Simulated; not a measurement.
**Formation energy of CoAs2 in the CdI2-type structure**

Method: PBEsol, scalar-relativistic; collinear spin; PAW, 420 eV, 12×12×6 k-mesh, Gaussian smearing of 0.05 eV; PAW files: the program's generated set soft_2.

This is a trial structure; measured cells of the compound in the Crystallography Open Database are in space group P21/c.

The structure is trigonal, space group P-3m1 (No. 164). Conventional cell: a = 3.241 Å, b = 3.241 Å, c = 5.007 Å, α = 90.00°, β = 90.00°, γ = 120.00°. Co (site symmetry -3m) is surrounded by 6 As at 2.35 Å. As (site symmetry 3m) has 3 Co at 2.35 Å as nearest neighbours. (Neighbours are counted to 15 % beyond the shortest distance.)

The elements were computed in their standard states with the same datasets, cutoff and functional. Absolute energies hang on the potentials; compare differences alone.

Energy of the relaxed cell (3 atoms, smearing extrapolated to zero): -14719.256 eV. Elements, in eV/atom: Co -5092.993, As -4813.023.

Problem. What is the formation energy?

Solution. [-14719.256 − (1 × -5092.993 + 2 × -4813.023)] / 3 = -0.07 eV/atom, or -7 kJ per mole of atoms.

The value is for 0 K, without zero-point energy. A negative value shows stability against the elements alone, not against other compounds or structures.

The calculation's cell holds 47 valence electrons, an odd number. Without magnetic order each band takes two, so one stays part-filled and the crystal must be a metal. (Only strong correlation, outside this picture, could make a Mott insulator of it.)

The starting moments died out; a magnetic state reached from other starts isn't excluded.

Run time: the run behind this (3 atoms in its input, 2 SCF iterations) took 26 s of wall time on 4 threads (processor not recorded). The command was `dft run input.yaml --threads 4 --pin off --max-ram 4096MiB --backend cpu --events-out ev --progress --plain --runs-dir out`. The program was a development build.
